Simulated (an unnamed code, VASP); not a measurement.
## One calculation of C, two programs

File INCAR:

```
SYSTEM = C
PREC = Accurate
ENCUT = 600
EDIFF = 1E-6
ISMEAR = 0
SIGMA = 0.1
LREAL = .FALSE.
LASPH = .TRUE.
NELM = 60
ALGO = Normal
ISIF = 3
LWAVE = .FALSE.
LCHARG = .FALSE.
GGA = PE
IBRION = 2
NSW = 90
EDIFFG = -0.04
```

KPOINTS

```
Automatic mesh
0
G
  6 6 4
  0 0 0
```

Contents of POSCAR:

```
C
1.0
    1.5013383400     -2.5818922900      0.0000000000
    1.5013383400      2.5818922900      0.0000000000
    0.0000000000      0.0000000000      4.2241277500
C
6
Direct
    0.5000000000      0.5000000000      0.2500000000
    0.5000000000      0.5000000000      0.7500000000
    0.3032527700      0.0916540700      0.0000000000
    0.6967472300      0.9083459300      0.0000000000
    0.0916540700      0.3032527700      0.5000000000
    0.9083459300      0.6967472300      0.5000000000
```

Input for the unnamed code:

```yaml
crystal:
  lattice:
    - [1.50133834, -2.58189229, 0.0]
    - [1.50133834, 2.58189229, 0.0]
    - [0.0, 0.0, 4.22412775]
  atoms:
    - { symbol: C, position: [0.5, 0.5, 0.25] }
    - { symbol: C, position: [0.5, 0.5, 0.75] }
    - { symbol: C, position: [0.30325277, 0.09165407, 0.0] }
    - { symbol: C, position: [0.69674723, 0.90834593, 0.0] }
    - { symbol: C, position: [0.09165407, 0.30325277, 0.5] }
    - { symbol: C, position: [0.90834593, 0.69674723, 0.5] }
basis:
  ecutwfc: 420
kpoints:
  mp_grid: { grid: [6, 6, 4] }
hamiltonian:
  xc: pbe
scf:
  occupations: { method: gaussian, width: 0.1 }
  lower_state_search: "off"
output:
  forces: true
  stress: true
  eigenvalues: true
relax:
  adjacent_minimum: "off"
  f_tol: 0.04
  max_steps: 70
  cell: { stress_tol: 0.4 }
```

Alike in both runs: task relaxation of cell and atoms; functional PBE; k mesh 6 × 6 × 4; occupations gaussian, width 0.1 eV; no spin polarisation.

|  | VASP | unnamed code |
| --- | --- | --- |
| version | VASP 6.6.1 | unnamed code |
| potentials or method | VASP PAW PBE potentials, release 64 (C) | scalar-relativistic, plane waves, PAW |
| plane-wave cutoff (eV) | 600 | 420 |
| valence electrons in the cell | 24 | 24 |

|  | VASP | unnamed code | unnamed code less VASP |
| --- | --- | --- | --- |
| gap on the k mesh at the Fermi level, each at its own relaxed structure (eV) | 0.71 | 0.65 | -0.063 |
| relaxed volume (Å³/atom) | 8.27 | 8.78 | +0.515 |
| relaxed cell length with the largest relative difference (Å) | 3.405 | 3.438 | +0.0321 |
| energy change over the relaxation (meV/atom) | -978 | -1023 | -44.8 |

One of these differences is far larger than is usual between the two programs; its cause wasn't traced.

Caveats: the volume moved by over 15 % (VASP).

Time and hardware:

- unnamed code: 122 s of wall time on 1 thread of an Intel Xeon at 2.5 GHz (Skylake/Cascade Lake), started by `dft run input.yaml --threads 1 --pin off --max-ram 2560MiB --backend cpu --events-out ev --progress --plain --runs-dir out`.

Each time is that of a single run on a shared host, so it is rough. The unnamed code's time covers its whole relaxation, of 26 steps. The unnamed code was a development build.
